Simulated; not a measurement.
# TiSi: pressure up to the limit of the methods

An exercise on one series of results from a longer session: the logs are not shown, and one member is left open.

Computed with an electronic-structure code (DFT, PBE, PAW with the program's default frozen-core files, scalar-relativistic, unless a step's input says otherwise).

### The system as given

Symmetry: Pm-3m, No. 221, cubic system. Conventional cell: a = 2.949 Å, b = 2.949 Å, c = 2.949 Å, α = 90.00°, β = 90.00°, γ = 90.00°. Ti (site symmetry m-3m) has 8 Si at 2.55 Å in its first shell of neighbours. Si (site symmetry m-3m) has 8 Ti at 2.55 Å in its first shell of neighbours.

As a file:

```cif
data_structure
_symmetry_space_group_name_H-M 'P 1'
_symmetry_Int_Tables_number 1
_cell_length_a 2.9490
_cell_length_b 2.9490
_cell_length_c 2.9490
_cell_angle_alpha 90.000
_cell_angle_beta 90.000
_cell_angle_gamma 90.000
_cell_volume 25.65
loop_
_atom_site_label
_atom_site_type_symbol
_atom_site_fract_x
_atom_site_fract_y
_atom_site_fract_z
_atom_site_occupancy
Ti1 Ti 0.00000 0.00000 0.00000 1
Si1 Si 0.50000 0.50000 0.50000 1
```

Whether this phase is the stable one at these pressures isn't tested.

Atoms are numbered in the order of the input: Ti1, Si2.

Set-up of the first run:

input.yaml

```yaml
crystal:
  lattice:
    - [2.9490149925, 0.0, 0.0]
    - [0.0, 2.9490149925, 0.0]
    - [0.0, 0.0, 2.9490149925]
  atoms:
    - { symbol: Ti, position: [0.0, 0.0, 0.0] }
    - { symbol: Si, position: [0.5, 0.5, 0.5] }
kpoints:
  mp_grid: { grid: [14, 14, 14] }
scf:
  occupations: { method: fermi_dirac, width: 0.05 }
hamiltonian:
  xc: pbe
  pseudopotentials: { kind: paw }
output:
  forces: true
  stress: true
relax:
  f_tol: 0.005
  max_steps: 40
  cell: {}
```

Run with:

```console
$ dft run input.yaml --threads 1 --pin off --max-ram 2048MiB --backend cpu --events-out ev --progress --plain --runs-dir out
```

Among the steps run: Cell relaxed at zero pressure, PAW; More of the same log: cell relaxed at zero pressure; Volume scaled by 1, PAW; Volume scaled by 0.9, PAW; Volume scaled by 0.8, PAW; Volume scaled by 0.7, PAW; Volume scaled by 0.6, PAW; Volume scaled by 0.5, PAW; Volume scaled by 0.4, PAW.

One of the session's tables, all rows but one given; the rest of the session is left out.

```
method  volume over the first  volume (Å³/atom)  pressure (GPa)
   PAW                      1            15.102            0.01
   PAW                    0.9            13.591           16.22
   PAW                    0.8            12.081           42.92
   PAW                    0.7            10.571           88.90
   PAW                    0.6             9.061          170.69
   PAW                    0.5             7.551          326.48
   PAW                    0.4                 ?               ?
```

Estimate the missing values for PAW, 0.4.

The run gave: volume (Å³/atom): 6.041; pressure (GPa): 641.64. In the column «volume (Å³/atom)» it is the lowest.

Time and hardware: 8 timed runs behind this (inputs of 2 atoms) took 1.9 to 13 s of wall time each (median 2.2 s), on one thread of Arm Neoverse V2. The hosts were shared, and the program was a development build.
